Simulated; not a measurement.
# La₂In₈Rh, a slab in vacuum

```
CELL_PARAMETERS angstrom
4.95896 0.00000 0.00000
-0.07782 -4.70057 0.00000
0.00000 0.00000 23.01294
ATOMIC_POSITIONS crystal
Rh 0.00203 0.98541 0.31510
La 0.04105 0.05978 0.48813
La 0.06517 0.94322 0.17299
In 0.99738 0.51203 0.06434
In 0.49163 0.99285 0.04392
In 0.56470 0.97646 0.38670
In 0.01155 0.55817 0.40036
In 0.55542 0.09163 0.25385
In 0.02778 0.49903 0.26149
In 0.52677 0.55875 0.48754
In 0.47124 0.52470 0.16231
```

The numbers come from plane-wave PAW DFT: r2SCAN, with U_eff = 1.26 eV on Rh d (all-electron-ortho-atomic projectors), collinear spin, 500 eV, 4×4×1 Γ-centred k points, fermi-dirac occupations (width 0.1 eV). Nothing was relaxed.

The state carries no moments; the state need not be the lowest.

(1) What happens at the Fermi level?

(2) What do density and ELF say about some of the short contacts?

(3) How is the charge shared?

(4) Which atom feels the largest force, and which way?

Origin: a slab in vacuum, so it need not be a known compound. Caveats: the input typed no starting moments; the exchange-correlation potential is rough where the density is thin; the k mesh is coarse if the cell is a metal; atoms or cell far from equilibrium; stress is the mean over slab and vacuum.

Results:

(1) It is a metal, with about 7.1 states/eV a cell as the mean within 0.25 eV of the Fermi level, mostly In p (54 %) and La d (22 %).

(2) Rh–In at 2.60 Å: least valence density 0.41 e/Å³ and ELF 0.30 there. La–In at 2.85 Å: least valence density 0.31 e/Å³ and ELF 0.26 there. In–In at 2.96 Å: least valence density 0.23 e/Å³ and ELF 0.39 there. These are pseudo-fields; inside the PAW spheres they differ from the all-electron ones.

(3) Bader charges in e: La +1.19 to +1.29, In -0.73 to +0.08, Rh -0.97. In the mean La gives up most and Rh takes most.

(4) The largest is on La3: 3.94 eV/Å, components (-2.05, -2.96, -1.59). It makes 149° with the line to a nearest neighbour, In11 at 2.85 Å, pointing away from it.

Time and hardware: the run behind this (11 atoms in its input) took 4.2 min of wall time on 2 threads (processor not recorded). The program was a development build.
